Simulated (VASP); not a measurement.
A run of VASP 6.6.1 is set up as follows.

The input INCAR:

```
SYSTEM = Al2GaN3
  ALGO = Normal
  EDIFF = 1E-7
  EDIFFG = -0.005
  ENCUT = 520
  GGA = PE
  IBRION = 2
  ISIF = 3
  ISMEAR = 0
  KPAR = 8
  LASPH = .True.
  LCHARG = .False.
  LREAL = .False.
  LWAVE = .False.
  NELM = 120
  NSW = 60
  POTIM = 0.3
  PREC = Accurate
  SIGMA = 0.03
```

KPOINTS

```
k-points
0
Gamma
  6 6 6
  0 0 0
```

POSCAR

```
Al2GaN3                                 
1.0
    4.7349969479     -2.7323584555      0.0000000000
    4.7349969479      2.7323584555      0.0000000000
    0.0000000000      0.0000000000      5.1020487950
  Al              Ga              N             
     4     2     6
Direct
     0.8334773710347999    0.5022991873633244    0.5003746539158876
     0.4977008126366756    0.1665226289652000    0.5003746539158876
     0.5022991873633244    0.8334773710347999    0.0003746539158876
     0.1665226289652000    0.4977008126366756    0.0003746539158876
     0.1689856405361475    0.8310143594638526    0.5006951770112552
     0.8310143594638526    0.1689856405361475    0.0006951770112551
     0.1666747559588543    0.4906307052907098    0.3749699069238884
     0.5093692947092903    0.8333252440411457    0.3749699069238884
     0.8242174854785845    0.1757825145214155    0.3887568113091806
     0.1757825145214155    0.8242174854785845    0.8887568113091805
     0.4906307052907098    0.1666747559588543    0.8749699069238884
     0.8333252440411457    0.5093692947092903    0.8749699069238884
```

Potentials or basis: VASP PAW PBE potentials, release 64 (Al, Ga_d, N).

Command:

```sh
$ cat potpaw_PBE.64/Al/POTCAR potpaw_PBE.64/Ga_d/POTCAR potpaw_PBE.64/N/POTCAR > POTCAR
$ mpirun -np 8 vasp_std > vasp.out
```

Question: Predict the band gap on the k mesh.

Answer: 3.25 eV, direct.

Final structure:
```
CELL_PARAMETERS angstrom
4.73503 -2.73240 0.00000
4.73503 2.73240 0.00000
0.00000 0.00000 5.10194
ATOMIC_POSITIONS crystal
Al 0.83348 0.50230 0.50036
Al 0.49770 0.16652 0.50036
Al 0.50230 0.83348 0.00036
Al 0.16652 0.49770 0.00036
Ga 0.16902 0.83098 0.50073
Ga 0.83098 0.16902 0.00073
N 0.16669 0.49061 0.37497
N 0.50939 0.83331 0.37497
N 0.82422 0.17578 0.38876
N 0.17578 0.82422 0.88876
N 0.49061 0.16669 0.87497
N 0.83331 0.50939 0.87497
```

PBE gaps usually lie below the measured ones, often by a third to a half.

Run time: the PBE cell relaxation behind this (12 atoms in its input) took 2.6 min of wall time on 8 MPI ranks of Intel Xeon Platinum 8375C (Ice Lake). The host was shared with other jobs.
